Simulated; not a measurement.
Structure: PBi (buckled honeycomb monolayer), at its r2SCAN minimum. The sheet's in-plane cell has a = 3.852 Å, b = 3.852 Å (γ = 120.0°), and its outermost atoms lie 1.46 Å apart along the normal. Around P lie 3 Bi at 2.66 Å; around Bi lie 3 P at 2.66 Å.

```
CELL_PARAMETERS angstrom
3.85227 0.00000 0.00000
-1.92614 3.33616 0.00000
0.00000 0.00000 26.58566
ATOMIC_POSITIONS crystal
P 0.33333 0.66667 0.31843
Bi 0.66667 0.33333 0.37340
```
The sheet repeats along a and b alone.

5 runs of a plane-wave code on this cell differ in the functional (and in the settings that go with it). Levels are in eV from each run's valence top; v1 is the last filled band, c1 the first empty one.

Run A, mean stress -0.6 N/m (compression positive):

| point | v4 | v3 | v2 | v1 | c1 | c2 |
| --- | --- | --- | --- | --- | --- | --- |
| Γ | -7.84 | -0.44 | 0.00 | 0.00 | 2.97 | 5.18 |
| M | -9.77 | -3.49 | -1.83 | -1.52 | 3.26 | 4.63 |
| K | -10.38 | -4.25 | -2.07 | -1.92 | 3.38 | 5.49 |

Run B, mean stress +0.6 N/m (compression positive):

| point | v4 | v3 | v2 | v1 | c1 | c2 |
| --- | --- | --- | --- | --- | --- | --- |
| Γ | -6.90 | -0.34 | 0.00 | 0.00 | 1.51 | 3.65 |
| M | -8.57 | -3.03 | -1.57 | -1.31 | 1.87 | 3.14 |
| K | -8.99 | -3.71 | -1.74 | -1.65 | 2.00 | 3.85 |

Run C, mean stress -1.1 N/m (compression positive):

| point | v4 | v3 | v2 | v1 | c1 | c2 |
| --- | --- | --- | --- | --- | --- | --- |
| Γ | -6.94 | -0.36 | 0.00 | 0.00 | 1.40 | 3.59 |
| M | -8.59 | -3.06 | -1.58 | -1.33 | 1.79 | 3.07 |
| K | -8.97 | -3.75 | -1.74 | -1.68 | 1.92 | 3.78 |

Run D, mean stress -0.3 N/m (compression positive):

| point | v4 | v3 | v2 | v1 | c1 | c2 |
| --- | --- | --- | --- | --- | --- | --- |
| Γ | -7.59 | -0.38 | 0.00 | 0.00 | 2.15 | 4.38 |
| M | -9.46 | -3.34 | -1.74 | -1.44 | 2.44 | 3.78 |
| K | -10.04 | -4.08 | -1.97 | -1.81 | 2.57 | 4.58 |

Run E, mean stress -0.3 N/m (compression positive):

| point | v4 | v3 | v2 | v1 | c1 | c2 |
| --- | --- | --- | --- | --- | --- | --- |
| Γ | -7.68 | -0.43 | 0.00 | 0.00 | 2.78 | 5.07 |
| M | -9.56 | -3.42 | -1.77 | -1.49 | 3.09 | 4.46 |
| K | -10.14 | -4.17 | -2.03 | -1.86 | 3.23 | 5.27 |

Q: Match the runs to LDA, PBE, HSE06, PBE0, r2SCAN0.

A: A is r2SCAN0, B is PBE, C is LDA, D is HSE06, E is PBE0. In order of the gap: LDA 1.40, PBE 1.51, HSE06 2.13, PBE0 2.77, r2SCAN0 2.92 eV.

Simulation only: spin-unpolarised, and no claim that this is the phase found in nature.

Spin-orbit coupling is left out; in compounds of Pb, Bi, Tl or Hg it can lower a gap by up to about 1 eV, split its edges or invert the bands.

The program warns that its thresholds are loose for a hybrid's stress.

The meshes of the hybrids are coarse, so their gaps aren't converged to the digits shown.

Wall-clock times with 2 atoms in the input: LDA single point, 5.4 s on 2 threads; PBE band structure, 6.3 s on 2 threads; PBE relaxation, 7.3 s on one NVIDIA H100 GPU, with 2 threads; r2SCAN relaxation, 11 s on one NVIDIA H100 GPU, with 2 threads; HSE06 single point, 22 s on one NVIDIA H100 GPU, with 2 threads; PBE0 single point, 23 s on one NVIDIA H100 GPU, with 2 threads; r2SCAN0 single point, 25 s on one NVIDIA H100 GPU, with 2 threads. They ran on 2 threads of AMD EPYC 7R13 (Zen 3), plus one NVIDIA H100 GPU for 5 of the runs. Each time covers all that its run computed. The hosts were shared with other jobs. The program was a development build.
